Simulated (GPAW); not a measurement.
# PtS (P-6m2) in GPAW: convergence with smearing width (eV)

Aim: find how far smearing width (eV) must go before the results for PtS settle, at LDA. This setting moves, with any that are tied to it; all else stays.

Everything below comes from runs of GPAW 26.7.0. Logs are shortened: lines on timing, memory, paths and dates and some standing lists are left out, and cuts for length are marked. The log counts tension as positive stress, the text compression.

## 1. The crystal as given

The structure is hexagonal, space group P-6m2 (No. 187). Conventional cell: a = 3.529 Å, b = 3.529 Å, c = 3.444 Å, α = 90.00°, β = 90.00°, γ = 120.00°. Pt (site symmetry -6m2) has 6 S at 2.67 Å as nearest neighbours. S (site symmetry -6m2) is surrounded by 6 Pt at 2.67 Å.

The cell comes from a database or a generator and needn't be the stable form of this composition.

## 2. With smearing width (eV) 0.5

run.py reads:

```python
from ase import Atoms
from ase.dft.bandgap import bandgap
from ase.io import write
from ase.units import GPa
from gpaw import GPAW, PW

atoms = Atoms(['Pt', 'S'],
              cell=[[3.5287612833, 0.0, 0.0],
                    [-1.7643806417, 3.0559969152, 0.0],
                    [0.0, 0.0, 3.44389618]],
              scaled_positions=[[0.0, 0.0, 0.0],
                                [0.6666666667, 0.3333333333, 0.5]],
              pbc=True)

calc = GPAW(mode=PW(600),
            xc='LDA',
            kpts={'size': (7, 7, 6), 'gamma': True},
            occupations={'name': 'methfessel-paxton', 'width': 0.5, 'order': 1},
            nbands=22,
            convergence={'density': 1e-05, 'energy': 1e-05},
            maxiter=100,
            txt='gpaw.txt')
atoms.calc = calc
energy = atoms.get_potential_energy()
forces = atoms.get_forces()
stress = atoms.get_stress()
calc.write('gs.gpw')
write('result.traj', atoms)
print(f'Energy: {energy:.6f} eV')
print('Forces (eV/A):')
print(forces.round(4))
print('Stress (GPa):', (stress / GPa).round(3))
print('Fermi level:', round(calc.get_fermi_level(), 4), 'eV')
print(f'Gap: {bandgap(calc)[0]:.4f} eV, direct: {bandgap(calc, direct=True)[0]:.4f} eV')
```

Potentials or basis: the program's PAW data sets (release 1.2.1) made for this functional, pw.

Started as:

```bash
$ OMP_NUM_THREADS=1 python run.py
```

Wall time 11 s (1 thread of Arm Neoverse V2, shared host); peak memory 0.15 GiB.

Results:

```
Free energy            : -11.6533 eV
Pressure               : -19.8 GPa
Band gap on the k mesh : none (metal or under the smearing width)
```

## 3. With smearing width (eV) 0.3

Changes to run.py since step 2:

```diff
@@ -17,3 +17,3 @@
             kpts={'size': (7, 7, 6), 'gamma': True},
-            occupations={'name': 'methfessel-paxton', 'width': 0.5, 'order': 1},
+            occupations={'name': 'methfessel-paxton', 'width': 0.3, 'order': 1},
             nbands=22,
```

Potentials or basis: the program's PAW data sets (release 1.2.1) made for this functional, pw.

Started as:

```bash
$ OMP_NUM_THREADS=1 python run.py
```

Wall time 11 s (1 thread of Arm Neoverse V2, shared host); peak memory 0.15 GiB.

Results:

| Quantity | Value |
| --- | --- |
| Free energy | -11.6608 eV |
| Pressure | -19.8 GPa |
| Band gap on the k mesh | none (metal or under the smearing width) |

## 4. With smearing width (eV) 0.2

Changes to run.py since step 3:

```diff
@@ -17,3 +17,3 @@
             kpts={'size': (7, 7, 6), 'gamma': True},
-            occupations={'name': 'methfessel-paxton', 'width': 0.3, 'order': 1},
+            occupations={'name': 'methfessel-paxton', 'width': 0.2, 'order': 1},
             nbands=22,
```

Started as:

```bash
$ OMP_NUM_THREADS=1 python run.py
```

Run time: 11 s. Hardware: 1 thread of Arm Neoverse V2, shared host; peak memory 0.15 GiB.

It converged, with:

- Free energy: -11.6622 eV
- Pressure: -19.7 GPa
- Band gap on the k mesh: none (metal or under the smearing width)

## 5. With smearing width (eV) 0.15

Changes to run.py since step 4:

```diff
@@ -17,3 +17,3 @@
             kpts={'size': (7, 7, 6), 'gamma': True},
-            occupations={'name': 'methfessel-paxton', 'width': 0.2, 'order': 1},
+            occupations={'name': 'methfessel-paxton', 'width': 0.15, 'order': 1},
             nbands=22,
```

Started as:

```bash
$ OMP_NUM_THREADS=1 python run.py
```

It took 11 s on 1 thread of Arm Neoverse V2, shared host; peak memory 0.15 GiB.

It converged, with:

```
Free energy            : -11.6620 eV
Pressure               : -19.7 GPa
Band gap on the k mesh : none (metal or under the smearing width)
```

## 6. With smearing width (eV) 0.1

Changes to run.py since step 5:

```diff
@@ -17,3 +17,3 @@
             kpts={'size': (7, 7, 6), 'gamma': True},
-            occupations={'name': 'methfessel-paxton', 'width': 0.15, 'order': 1},
+            occupations={'name': 'methfessel-paxton', 'width': 0.1, 'order': 1},
             nbands=22,
```

Potentials or basis: the program's PAW data sets (release 1.2.1) made for this functional, pw.

Started as:

```bash
$ OMP_NUM_THREADS=1 python run.py
```

Run time: 10 s. Hardware: 1 thread of Arm Neoverse V2, shared host; peak memory 0.15 GiB.

It converged, with:

| Property | Result |
| --- | --- |
| Free energy | -11.6612 eV |
| Pressure | -19.7 GPa |
| Band gap on the k mesh | none (metal or under the smearing width) |

## 7. With smearing width (eV) 0.05

Changes to run.py since step 6:

```diff
@@ -17,3 +17,3 @@
             kpts={'size': (7, 7, 6), 'gamma': True},
-            occupations={'name': 'methfessel-paxton', 'width': 0.1, 'order': 1},
+            occupations={'name': 'methfessel-paxton', 'width': 0.05, 'order': 1},
             nbands=22,
```

Started as:

```bash
$ OMP_NUM_THREADS=1 python run.py
```

Wall time 11 s (1 thread of Arm Neoverse V2, shared host); peak memory 0.15 GiB.

Results (log left out):

- Free energy: -11.6603 eV
- Pressure: -19.7 GPa
- Band gap on the k mesh: none (metal or under the smearing width)

## 8. With smearing width (eV) 0.025

Changes to run.py since step 7:

```diff
@@ -17,3 +17,3 @@
             kpts={'size': (7, 7, 6), 'gamma': True},
-            occupations={'name': 'methfessel-paxton', 'width': 0.05, 'order': 1},
+            occupations={'name': 'methfessel-paxton', 'width': 0.025, 'order': 1},
             nbands=22,
```

Started as:

```bash
$ OMP_NUM_THREADS=1 python run.py
```

It took 11 s on 1 thread of Arm Neoverse V2, shared host; peak memory 0.15 GiB.

The run converged. Its results:

* Free energy: -11.6599 eV
* Pressure: -19.7 GPa
* Band gap on the k mesh: none (metal or under the smearing width)

## 9. With smearing width (eV) 0.01

Changes to run.py since step 8:

```diff
@@ -17,3 +17,3 @@
             kpts={'size': (7, 7, 6), 'gamma': True},
-            occupations={'name': 'methfessel-paxton', 'width': 0.025, 'order': 1},
+            occupations={'name': 'methfessel-paxton', 'width': 0.01, 'order': 1},
             nbands=22,
```

Potentials or basis: the program's PAW data sets (release 1.2.1) made for this functional, pw.

Started as:

```bash
$ OMP_NUM_THREADS=1 python run.py
```

gpaw.txt:

```text
__  _  _
 | _ |_)|_||  |
 |__||  | ||/\| - 26.7.0

Input parameters:
  mode=PW(ecut=600.0),
  convergence={'density': 1e-05, 'energy': 1e-05},
  kpts=MonkhorstPack(size=(7, 7, 6), gamma=True),
  maxiter=100,
  nbands=22,
  occupations=Occupations(name='methfessel-paxton', width=0.01, order=1),
  xc=XC(name='LDA')

Diagonalizing LCAO Hamiltonian
Converting LCAO to pw mode

            S

       Pt

Atoms  # Å, Bohr magnetons
|   | symbol |        x |        y |        z |    initial magnetic moments |
|---|--------|----------|----------|----------|-----------------------------|
| 0 |     Pt | 0.000000 | 0.000000 | 0.000000 | ( 0.0000,  0.0000,  0.0000) |
| 1 |      S | 1.764381 | 1.018666 | 1.721948 | ( 0.0000,  0.0000,  0.0000) |

Unit cell  # Å
| periodic |         x |        y |        z |  lengths |     angles |
|----------|-----------|----------|----------|----------|------------|
|      yes |  3.528761 | 0.000000 | 0.000000 | 3.528761 |  90.000000 |
|      yes | -1.764381 | 3.055997 | 0.000000 | 3.528761 |  90.000000 |
|      yes |  0.000000 | 0.000000 | 3.443896 | 3.443896 | 120.000000 |

Number of symmetries: 12
Symmetry operations  # r_c * U_cc + t_c -> r_c
|    | kind |            matrix            |
|----|------|------------------------------|
|  0 |  σ   |  1, 1, 0,  0,-1, 0,  0, 0, 1 |
|  1 |  C2  |  1, 1, 0,  0,-1, 0,  0, 0,-1 |
|  2 |  E   |  1, 0, 0,  0, 1, 0,  0, 0, 1 |
|  3 |  σ   |  1, 0, 0,  0, 1, 0,  0, 0,-1 |
|  4 |  C3  |  0, 1, 0, -1,-1, 0,  0, 0, 1 |
|  5 |  S3  |  0, 1, 0, -1,-1, 0,  0, 0,-1 |
|  6 |  σ   |  0,-1, 0, -1, 0, 0,  0, 0, 1 |
|  7 |  C2  |  0,-1, 0, -1, 0, 0,  0, 0,-1 |
|  8 |  σ   | -1, 0, 0,  1, 1, 0,  0, 0, 1 |
|  9 |  C2  | -1, 0, 0,  1, 1, 0,  0, 0,-1 |
| 10 |  C3  | -1,-1, 0,  1, 0, 0,  0, 0, 1 |
| 11 |  S3  | -1,-1, 0,  1, 0, 0,  0, 0,-1 |

BZ-sampling:
  Number of BZ points: 294
  Number of IBZ points: 32

  Monkhorst-Pack size: [7, 7, 6]
  Monkhorst-Pack shift: [0.0, 0.0, 0.08333333333333333]

K-points  # in reciprocal-cell coordinates
|     |                                coordinates |     weight |
|-----|--------------------------------------------|------------|
|   0 | (  0.00000000,   0.00000000,   0.00000000) | 0.00340136 |
|   1 | (  0.00000000,   0.00000000,   0.16666667) | 0.00680272 |
|   2 | (  0.00000000,   0.00000000,   0.33333333) | 0.00680272 |
|   3 | (  0.00000000,   0.00000000,   0.50000000) | 0.00340136 |
|   4 | (  0.14285714,   0.00000000,   0.00000000) | 0.02040816 |
|   5 | (  0.14285714,   0.00000000,   0.16666667) | 0.04081633 |
|   6 | (  0.14285714,   0.00000000,   0.33333333) | 0.04081633 |
|   7 | (  0.14285714,   0.00000000,   0.50000000) | 0.02040816 |
|   8 | (  0.28571429,  -0.14285714,   0.00000000) | 0.02040816 |
|   9 | (  0.28571429,  -0.14285714,   0.16666667) | 0.04081633 |
| ... |                                            |            |
|  31 | (  0.42857143,   0.42857143,   0.50000000) | 0.02040816 |

Plane wave coefficients: 1262
Cutoff: 600.0 eV

Spin-components: 1 (collinear spins)
Bands:           22
Projectors:      11
Spin-degeneracy: 2
Datatype:        complex128

Parallelization:
  kpt:    1
  domain: 1
  band:   1

Density:
  Valence electrons: 22.0
  Components: 1
  Grid points: [20 20 20]
  Charge: 0.0  # |e|

Potential:
  Grid points: [20 20 20]

species:
  Pt:
    name:    Platinum
    Z:       78.0
    valence: 16
    core:    62
    charge:  0.0  # [|e|]
    compensation charges:
      type: gauss
      rc: 0.41  # [Å]
      lmax: 2
    cutoffs:
      filter: 2.26  # [Å]
      core: 2.26  # [Å]
    projectors
    | kind |    occ | energy [eV] | rcut [Å] |
    |------|--------|-------------|----------|
    |   6s |  1.000 |      -5.930 |    1.307 |
    |   5p |  6.000 |     -56.318 |    1.371 |
    |   6p |  0.000 |      -0.962 |    1.371 |
    |   5d |  9.000 |      -6.387 |    1.307 |
    |    s |        |      21.281 |    1.307 |
    |    d |        |      20.825 |    1.307 |

    Using partial waves for Pt as LCAO basis

  S:
    name:    Sulfur
    Z:       16.0
    valence: 6
    core:    10
    charge:  0.0  # [|e|]
    compensation charges:
      type: gauss
      rc: 0.24  # [Å]
      lmax: 2
    cutoffs:
      filter: 1.77  # [Å]
      core: 1.66  # [Å]
    projectors
    | kind |    occ | energy [eV] | rcut [Å] |
    |------|--------|-------------|----------|
    |   3s |  2.000 |     -17.278 |    0.974 |
    |   3p |  4.000 |      -7.106 |    0.979 |
    |    s |        |       9.933 |    0.974 |
    |    p |        |      20.105 |    0.979 |
    |    d |        |       0.000 |    0.900 |

    Using partial waves for S as LCAO basis

Reference energy: -510921.332812  # eV

eigensolver:
  PPCG
  Converge bands: occupied
  niter=2

density mixing:
  MSR1-Mixer
  Pratt-step length: 0.05
  Maximum mixing coefficient: 0.75
  Old densities: 10
  SVD Regularization: 0.005
  Good broyden scale: 1.0
  Trust region scale: 1.0
  Backstep threshold: 4.0
  History deletion threshold: 6.0
  Fourier metric: weight=20.0, sigma=0.015

occupation numbers:
  Methfessel-Paxton:
    width: 0.0100  # eV
    order: 1

poisson solver:
  ecut: 4800.0  # eV

xc functional:
  name: None

convergence criteria:
- Maximum integral of absolute [dens]ity change: 1e-05 electrons / valence electron
- Maximum [total energy] change in last 3 cyles: 1e-05 eV / valence electron
- Maximum integral of absolute [eigenst]ate change: 4e-08 eV^2 / valence electron
maximum number of iterations: 100

SCF iterations
|iter     | |      energy | eigst |  dens |
|---------|-|-------------|-------|-------|
|iter:   1| |  -11.953353 | +0.18 |       |
|iter:   2| |  -11.875747 | -2.01 | -1.32 |
|iter:   3| |  -11.670795 | -2.16 | -1.39 |
|iter:   4| |  -11.662949 | -3.40 | -1.89 |
|iter:   5| |  -11.660145 | -3.85 | -2.15 |
|iter:   6| |  -11.659983 | -4.51 | -2.53 |
|iter:   7| |  -11.659986c| -6.42 | -3.58 |
|iter:   8| |  -11.659986c| -7.14 | -3.93 |
|iter:   9| |  -11.659986c| -7.66c| -4.71 |
|iter:  10| |  -11.659986c| -8.39c| -5.24c|

Converged in 10 steps
Energy contributions relative to reference atoms: (reference = -510921.332812)

Energy contributions:
  Kinetic:         -16.444195
  Coulomb:          13.072757
  Zero:             -0.500905
  External:          0.000000
  Xc:               -7.787712
  Entropy:           0.000104
  Spinorbit:         0.000000
  ----------------------------
  Free energy:     -11.659951
  Extrapolated:    -11.659986

dipole moment: (-4.383050, -11.219232, -11.621291)  # |e|*Ang

Fermi level: 7.338
Eigenvalues  # (at kpt = [0.000, 0.000, 0.000])
| band index |      eig [eV] | occ [0-2] |
|------------|---------------|-----------|
|          0 |       -44.902 |     2.000 |
|        ... |               |           |
|          2 |       -44.794 |     2.000 |
|          3 |        -7.160 |     2.000 |
|          4 |         3.419 |     2.000 |
|          5 |         3.419 |     2.000 |
|          6 |         3.602 |     2.000 |
|          7 |         4.954 |     2.000 |
[... 8 lines left out ...]
|         16 |        20.617 |     0.000 |
|         17 |        20.617 |     0.000 |
|        ... |               |           |
|         21 |        26.956 |     0.000 |

No gap
No difference between direct/indirect transitions

Forces  # eV/Ang
|        x |       y |       z |
|----------|---------|---------|
| -0.00000 | 0.00000 | 0.00000 |  # Pt   0
| -0.00000 | 0.00000 | 0.00000 |  # S    1

Stress tensor  # eV/Ang^3
|        x |        y |        z |
|----------|----------|----------|
| 0.111215 | 0.000000 | 0.000000 |
| 0.000000 | 0.111215 | 0.000000 |
| 0.000000 | 0.000000 | 0.146051 |

# Writing to gs.gpw (mode='')
```

stdout:

```text
Energy: -11.659986 eV
Forces (eV/A):
[[-0.  0.  0.]
 [-0.  0.  0.]]
Stress (GPa): [17.819 17.819 23.4    0.     0.     0.   ]
Fermi level: 7.3376 eV
Gap: 0.0000 eV, direct: 0.0000 eV
```

Wall time 11 s (1 thread of Arm Neoverse V2, shared host); peak memory 0.15 GiB.

What came out:

```
Free energy            : -11.6600 eV
Pressure               : -19.7 GPa
Band gap on the k mesh : none (metal or under the smearing width)
```

## 10. The series at a glance

| smearing width (eV) | energy less the tightest run, at zero smearing (meV/atom) | pressure (GPa) | SCF cycles | CPU time (s) | peak memory (GiB) |
| --- | --- | --- | --- | --- | --- |
| 0.5 | -0.67 | -19.82 | 10 | 11 | 0.15 |
| 0.3 | -1.63 | -19.79 | 10 | 11 | 0.15 |
| 0.2 | -1.18 | -19.73 | 10 | 11 | 0.15 |
| 0.15 | -0.75 | -19.71 | 10 | 11 | 0.15 |
| 0.1 | -0.28 | -19.70 | 10 | 10 | 0.15 |
| 0.05 | 0.00 | -19.69 | 10 | 11 | 0.15 |
| 0.025 | 0.07 | -19.69 | 10 | 11 | 0.15 |
| 0.01 | 0.00 | -19.68 | 10 | 11 | 0.15 |

Against the tightest run, the energy stays within 1 meV/atom from 0.15 on; the pressure stays within 0.1 GPa from 0.2 on. Narrower smearing needs a denser k mesh, so at a fixed mesh the narrowest width isn't the most accurate. The tightest run that finished is the yardstick and may itself not be fully converged.

Caveats: this smearing can pin the Fermi level at a band edge; so large a pressure means that the cell lies far from this level's equilibrium, or that cutoff or potentials fall short.
